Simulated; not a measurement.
Method: DFT PBE, scalar-relativistic, plane waves, PAW. Settings: cutoff 420 eV, Γ-centred meshes spaced at most about 0.3 Å⁻¹, and about 0.25 Å⁻¹ or finer for metals (2π included), Gaussian smearing. No spin polarisation in the final relaxations.

All energies are static (0 K, no zero-point motion). All come from trial cells, and lower structures may exist.

Question: Order these relaxed structures of Nb₂Te by energy, lowest first, with the energy over the lowest of them.
A.

```cif
data_structure
_symmetry_space_group_name_H-M 'Fmm2'
_symmetry_Int_Tables_number 42
_cell_length_a 3.4738
_cell_length_b 12.4944
_cell_length_c 5.7013
_cell_angle_alpha 90.000
_cell_angle_beta 90.000
_cell_angle_gamma 90.000
_cell_volume 247.45
loop_
_atom_site_label
_atom_site_type_symbol
_atom_site_symmetry_multiplicity
_atom_site_Wyckoff_symbol
_atom_site_fract_x
_atom_site_fract_y
_atom_site_fract_z
_atom_site_occupancy
Nb1 Nb 8 c 0.50000 0.16503 0.16565 1
Te1 Te 4 a 0.50000 0.00000 0.50250 1
```

B.

```cif
data_structure
_symmetry_space_group_name_H-M 'P6/mmm'
_symmetry_Int_Tables_number 191
_cell_length_a 4.7096
_cell_length_b 4.7096
_cell_length_c 3.2004
_cell_angle_alpha 90.000
_cell_angle_beta 90.000
_cell_angle_gamma 120.000
_cell_volume 61.48
loop_
_atom_site_label
_atom_site_type_symbol
_atom_site_symmetry_multiplicity
_atom_site_Wyckoff_symbol
_atom_site_fract_x
_atom_site_fract_y
_atom_site_fract_z
_atom_site_occupancy
Nb1 Nb 2 d 0.33333 0.66667 0.50000 1
Te1 Te 1 a 0.00000 0.00000 0.00000 1
```

C.

```cif
data_structure
_symmetry_space_group_name_H-M 'P-6m2'
_symmetry_Int_Tables_number 187
_cell_length_a 3.2511
_cell_length_b 3.2511
_cell_length_c 6.8863
_cell_angle_alpha 90.000
_cell_angle_beta 90.000
_cell_angle_gamma 120.000
_cell_volume 63.04
loop_
_atom_site_label
_atom_site_type_symbol
_atom_site_symmetry_multiplicity
_atom_site_Wyckoff_symbol
_atom_site_fract_x
_atom_site_fract_y
_atom_site_fract_z
_atom_site_occupancy
Nb1 Nb 2 i 0.66667 0.33333 0.69125 1
Te1 Te 1 a 0.00000 0.00000 0.00000 1
```

D.

```cif
data_structure
_symmetry_space_group_name_H-M 'Fm-3m'
_symmetry_Int_Tables_number 225
_cell_length_a 6.4344
_cell_length_b 6.4344
_cell_length_c 6.4344
_cell_angle_alpha 90.000
_cell_angle_beta 90.000
_cell_angle_gamma 90.000
_cell_volume 266.39
loop_
_atom_site_label
_atom_site_type_symbol
_atom_site_symmetry_multiplicity
_atom_site_Wyckoff_symbol
_atom_site_fract_x
_atom_site_fract_y
_atom_site_fract_z
_atom_site_occupancy
Nb1 Nb 8 c 0.25000 0.75000 0.75000 1
Te1 Te 4 a 0.00000 0.00000 0.00000 1
```

Answer: A (0 meV/atom), C (443 meV/atom), B (548 meV/atom), D (588 meV/atom). Forms: A Fmm2; C P-6m2; B P6/mmm; D anti-fluorite type, Fm-3m. Counting Te atoms around Nb (those within 1.25 times the shortest such distance or 1.15 times the sum of covalent radii, 1.27 where that leaves under three): A has Nb 3; C has Nb 3; B has Nb 6; D has Nb 4.

These runs have no spin–orbit coupling, which can matter for Te. A magnetic state wasn't ruled out in cells without spin, among them Fm-3m. Cells relaxed within their symmetry can be saddle points. The Fmm2 cell of Nb2Te came from shaking the P-6m2 one. Some types were kept out of the candidates beforehand, so the set may lack a known form.

Run times: 4 of the runs behind this (PBE cell relaxation; inputs of 3 atoms) took 31 s to 8.1 min of wall time each, on one thread of Intel Xeon at 2.7 GHz. Launch command: `dft run input.yaml --threads 1 --pin off --max-ram 2560MiB --backend cpu --events-out ev --progress --plain --runs-dir out`. The hosts were shared with other jobs. The program was a development build.
